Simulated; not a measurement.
**Ionic part of the dielectric constant of CsH, mode by mode**

Computed with DFT PBE, scalar-relativistic, plane waves, PAW. Cutoff 420 eV, 6×6×6 k-points (Γ-centred), fixed occupations. No spin polarisation. Phonons by linear response, acoustic sum rule imposed.

The structure is cubic, space group Pm-3m (No. 221). The conventional cell has a = 3.861 Å, b = 3.861 Å, c = 3.861 Å, α = 90.00°, β = 90.00°, γ = 90.00°. Around Cs (site symmetry m-3m) lie 8 H at 3.34 Å. H (site symmetry m-3m) has 8 Cs at 3.34 Å as nearest neighbours.

The cell is the ideal cubic caesium chloride prototype; this isn't the usual structure of the compound. Spin–orbit coupling is left out, which matters for heavy elements. The run warned that the force constants aren't converged on this k mesh, so the frequencies and all that is formed from them are rough.

The primitive cell has V = 57.57 Å³ and ε∞,xx = 3.558. Each polar mode adds Δε = (4.92064×10⁷/V)·S/ν² along x, with S its oscillator strength in e²/amu, ν in cm⁻¹ and V in Å³.

Task: From these modes, find each Δε and ε0,xx.
| ν (cm⁻¹) | S_xx (e²/amu) |
| --- | --- |
| 280.5 | 1.37 |

Result:
```csv
ν (cm⁻¹),Δε
280.5,14.89
```

The sum is 14.887, so ε0,xx = 18.44; the run's tensor has 18.45.

Task: Where do the longitudinal modes lie for a wave vector along x?

Result: At 639 cm⁻¹. The Lyddane–Sachs–Teller product Π(ν_LO/ν_TO)² = 5.18 matches ε0/ε∞ = 5.18.

Cost: 1 run of about 0.43 core-minutes, on Arm Neoverse N1 (shared hosts).